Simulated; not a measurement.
SnFCl (Janus 2H monolayer) was relaxed with 4 functionals in a PAW code, cell and atoms free, the symmetry of the start kept (meshes: PBE 12×12×1, r2SCAN 12×12×1, PBEsol 12×12×1, LDA 12×12×1). The calculation is spin-unpolarised, and the structure need not be a phase that has been made.

The PBE result:
```xyz
3
Lattice="3.8453 0.0000 0.0000 -1.9226 3.3301 0.0000 0.0000 0.0000 29.2136" Properties=species:S:1:pos:R:3 pbc="T T F"
Sn    0.0000    2.2201    9.2380
F     1.9226    1.1100   10.3556
Cl    1.9226    1.1100    7.4065
```
Periodic in the plane only; c spans the vacuum.

The sheet's in-plane cell has a = 3.845 Å, b = 3.845 Å (γ = 120.0°), and its outermost atoms lie 2.95 Å apart along the normal. Sn has 3 F at 2.49 Å and 3 Cl at 2.88 Å; F has 3 Sn at 2.49 Å and 1 Cl at 2.95 Å; Cl has 3 Sn at 2.88 Å and 1 F at 2.95 Å.

**Question.** Order the functionals by the relaxed area, smallest first.
A. PBEsol
B. LDA
C. r2SCAN
D. PBE

**Answer.** B (3.98 Å²/atom), A (4.09 Å²/atom), C (4.17 Å²/atom), D (4.27 Å²/atom).

**Question.** What lattice does LDA give?

**Answer.** a = 3.712 Å; the area differs by -6.8 % from PBE's. Sn has 3 F at 2.41 Å and 3 Cl at 2.81 Å; F has 3 Sn at 2.41 Å and 1 Cl at 2.91 Å; Cl has 3 Sn at 2.81 Å and 1 F at 2.91 Å.

**Question.** How does the cell change with r2SCAN?

**Answer.** a = 3.802 Å; the area differs by -2.2 % from PBE's. Around Sn lie 3 F at 2.46 Å and 3 Cl at 2.86 Å; around F lie 3 Sn at 2.46 Å and 1 Cl at 2.93 Å; around Cl lie 3 Sn at 2.86 Å and 1 F at 2.93 Å.

**Question.** Held at the r2SCAN cell, what mean stress do LDA and PBE find, and does its sign point to their own minimum?

**Answer.** Yes. LDA -1.66 N/m, and its relaxed area is -4.7 % from r2SCAN's; PBE +0.88 N/m, and its relaxed area is +2.3 % from r2SCAN's. Compression counts positive, so a positive stress asks for a larger cell.

Wall-clock times with 3 atoms in the input: LDA single point, 6.5 s; PBE band structure, 7.3 s; PBEsol relaxation, 24 s; LDA relaxation, 33 s; r2SCAN relaxation, 51 s; PBE relaxation, 69 s. They ran on 4 threads of Intel Xeon Platinum 8259CL (Skylake/Cascade Lake). Launch command: `dft run input.yaml --threads 4 --pin off --max-ram 5529MiB --backend cpu --events-out ev --progress --plain --runs-dir out`. Each time covers all that its run computed. The hosts were shared with other jobs. The program was a development build.
